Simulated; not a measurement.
# ThGe₂Rh₂: energy above given cell and pressure against volume ratio

Results calculated with an electronic-structure code, not measured. Plane-wave density functional theory, PAW datasets, Gaussian smearing 0.05 eV: equation of state, the given cell scaled in volume with shape and atoms relaxed at each volume.

The cell before it is scaled or strained (space group I4/mmm, No. 139):
```
CELL_PARAMETERS angstrom
-2.09630 2.09630 5.22900
2.09630 -2.09630 5.22900
2.09630 2.09630 -5.22900
ATOMIC_POSITIONS crystal
Th 0.00000 0.00000 0.00000
Rh 0.75000 0.25000 0.50000
Rh 0.25000 0.75000 0.50000
Ge 0.37840 0.37840 0.00000
Ge 0.62160 0.62160 0.00000
```

Settings of every row: paw set soft_2; functional PBE; spin treatment none; moment partition spheres; spin axis none; wave cutoff 420 eV; k mesh 10x10x10; symmetry use detected.

Atom hubbard u: 0 on all atoms.

| row | volume ratio | V (Å³/atom) | energy above given cell (meV per atom) | pressure (GPa) |
| --- | --- | --- | --- | --- |
| 1 | 0.945 | 17.371 | 28.67 | 9.626 |
| 2 | 0.96 | 17.647 | 14.7 | 6.686 |
| 3 | 0.98 | 18.015 | 3.53 | 3.15 |
| 4 | 1 | 18.383 | 0 | -0.002 |
| 5 | 1.02 | 18.75 | 3.3 | -2.805 |
| 6 | 1.04 | 19.118 | ? | ? |
| 7 | 1.07 | 19.669 | 36.56 | -8.47 |
| 8 | 1.1 | 20.221 | 70.45 | -11.111 |

Question: what energy above given cell and pressure should row 6 give?

Worked fit of energy above given cell. Take u = (V_r/V)^(2/3) − 1 with V_r = 18.383 Å³ an atom, which is twice the finite (Eulerian) strain; such expansions in the strain, on which the Birch-Murnaghan equation of state is built, carry the rest volume and the bulk modulus. The shown rows have u = 0.03847, 0.02761, 0.01357, 0, -0.01309, -0.04408, -0.06155. Least squares give energy above given cell = 0.02 − 4.17 × u + 19114 × u² + 9534 × u³ meV per atom; a parabola predicts inner rows, each left out in turn, worse (root mean square 0.32 against 0.059 meV per atom). The rows lie off it by -0.02, 0.02, 0.02, -0.02, -0.03, 0.03, -0.02, a smooth pattern that one more power would take up: the form is only approximate. Its lowest point lies at u = 0.0001, or V = 18.38 Å³ an atom, and the curvature there gives the bulk modulus with shape and atoms relaxed, B = (4/9)(1 + u)² E″(u)/V = 148 GPa. The withheld row has u = -0.0258, so the fit gives 0.02 − 4.17 × (-0.0258) + 19114 × (-0.0258)² + 9534 × (-0.0258)³ = 12.69 meV per atom.

The calculation gave 12.66 meV per atom. The fit lies 0.03 meV per atom (0.043 % of the column's range) above it; its largest miss of a shown row is 0.03 meV per atom.

Worked fit of pressure. Take u = (V_r/V)^(2/3) − 1 with V_r = 18.383 Å³ an atom, which is twice the finite (Eulerian) strain; such expansions in the strain, on which the Birch-Murnaghan equation of state is built, carry the rest volume and the bulk modulus. The shown rows have u = 0.03847, 0.02761, 0.01357, 0, -0.01309, -0.04408, -0.06155. Least squares give pressure = −0.0011 + 223.212 × u + 696.64 × u² GPa; a straight line predicts inner rows, each left out in turn, worse (root mean square 0.65 against 0.013 GPa). The rows lie off it by 0.009, -0.007, -0.006, -0.001, -0.001, 0.017, -0.010 (root mean square 0.0089 GPa). The pressure vanishes at u = 0.0000, or V = 18.38 Å³ an atom, and there the bulk modulus with shape and atoms relaxed is B = −V dP/dV = (2/3)(1 + u) dP/du = 149 GPa. The withheld row has u = -0.0258, so the fit gives −0.0011 + 223.212 × (-0.0258) + 696.64 × (-0.0258)² = -5.296 GPa.

The calculation gave -5.281 GPa. The fit lies 0.015 GPa (0.072 % of the column's range) below it; its largest miss of a shown row is 0.017 GPa.

Wall times with 5 atoms in the input, where recorded: PBE fixed-volume relaxation (7 runs), 20 to 33 s each; PBE single point, 47 s. They ran on 4 threads of Arm Neoverse V1. Launch command: `dft run input.yaml --threads 4 --pin off --max-ram 8192MiB --backend cpu --events-out ev --progress --plain --runs-dir out`. This isn't a like-for-like benchmark. The hosts were shared, so the times are rough. The program was a development build.
